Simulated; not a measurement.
# What DFT gives for CrF$_{3}$

```yaml
crystal:
  lattice:
    - [3.88989, 0.00000, 0.00000]
    - [0.00000, 3.88989, 0.00000]
    - [0.00000, 0.00000, 3.88989]
  atoms:
    - { symbol: Cr, position: [0.00000, 0.00000, 0.00000] }
    - { symbol: F, position: [0.50000, 0.00000, 0.00000] }
    - { symbol: F, position: [0.00000, 0.50000, 0.00000] }
    - { symbol: F, position: [0.00000, 0.00000, 0.50000] }
```

Level: PBE, with U_eff = 3.25 eV on Cr d (all-electron-ortho-atomic projectors), collinear spin; 420 eV; 6×6×6 Γ-centred mesh; gaussian occupations (width 0.0214 eV); the program, fixed geometry.

Magnetic state (reached from a saved solution, and it need not be the lowest): Cr1 up.

Electronic structure: The gap is 1.84 eV, indirect or between spins (the least direct gap found is 2.29 eV).
Band edges: Within 0.7 eV of the edges, the states project mainly on F p (49 %) and Cr d (47 %) below the gap and on Cr d (82 %) above it.
Charges: Bader charges in e: Cr +2.10, F -0.70. In the mean Cr gives up most and F takes most.
Stress: The pressure is -2.3 GPa (compression positive), so with the atoms held at these fractions the cell would first shrink.

Origin: a known structure type with other elements, at an estimated volume, so it need not be a known compound.

Time and hardware: the run behind this (4 atoms in its input) needed 26 s on one thread (processor not recorded). The program was a development build.
